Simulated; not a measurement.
RbPbCl₃ (cubic perovskite), relaxed with r2SCAN in a plane-wave code: the symmetry is Pm-3m (No. 221, cubic); conventional cell a = 5.658 Å, 36.23 Å³ an atom. Around Rb lie 12 Cl at 4.00 Å; around Pb lie 6 Cl at 2.83 Å; around Cl lie 2 Pb at 2.83 Å and 4 Rb at 4.00 Å. The cell was then strained (x, y and z are the cube axes), with the atoms relaxed again; stress is positive in compression. No spin polarisation. The prototype was imposed, so other structures may be more stable.

- Isotropic -1.0 % on every length: the pressure changes by +0.80 GPa.
- Epitaxial strain of +1.5 % in the (001) plane: the free normal strain is -0.37 % and the in-plane stress changes by -0.88 GPa.

What bulk modulus does the isotropic step give?
Δ ln V = 3 ln(0.9900) = -0.0302, so B ≈ −ΔP/Δ ln V = 27 GPa.

What do the film's normal strain and stress say about the elastic constants?
ε⊥/ε∥ = (-0.0037)/(+0.0150) = -0.25, which linear elasticity sets to −2C₁₂/C₁₁. The biaxial modulus is M = −Δσ/ε∥ = 59 GPa.

How much elastic energy does the film store, with 36.23 Å³ an atom?
u = M ε∥² = −Δσ ε∥ = +0.88 × (+0.0150) = 0.0132 GPa, and 1 GPa Å³ is 6.2415 meV: 2.98 meV an atom. The total energies of the two runs differ by 3.02 meV an atom.

Time and hardware: 3 timed runs behind this (r2SCAN single point; inputs of 5 atoms) needed 9.1 to 12 s of wall time each, on 4 threads of AMD EPYC (Zen 3). Launch command: `dft run input.yaml --threads 4 --pin off --max-ram 4608MiB --backend cpu --events-out ev --progress --plain --runs-dir out`. The hosts were shared, and the program was a development build.
